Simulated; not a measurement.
A single layer of MgCl$_{2}$ after relaxation (a trial structure of the 1H type):

```
Mg Cl
1.0
     3.51568    0.00000    0.00000
    -1.75784    3.04467    0.00000
     0.00000    0.00000   32.00000
Mg Cl
1 2
Cartesian
  0.0000 0.0000 16.0000
  0.0000 2.0298 17.5400
  0.0000 2.0298 14.4600
```

Computed with DFT PBE+D3(BJ), scalar-relativistic, plane waves, PAW. Plane waves to 420 eV, a k mesh through Γ of 9×9×1 on the computed 3-atom cell and Gaussian smearing (0.02 eV); no spin polarisation. No periodic images along c.

| Item | Value |
| --- | --- |
| Band gap on the sampled k points | 4.89 eV |
| Least direct gap | 4.89 eV (the gap is direct) |
| Ionisation potential from the Kohn-Sham band edge | 8.02 eV |
| Electron affinity from the Kohn-Sham band edge | 3.12 eV |
| Bader charges (e) | Mg1 1.70, Cl2 -0.85, Cl3 -0.85 |

The PBE+D3(BJ) single point behind this (3 atoms in its input) took 47 s of wall time on one thread (processor not recorded). The program was a development build.
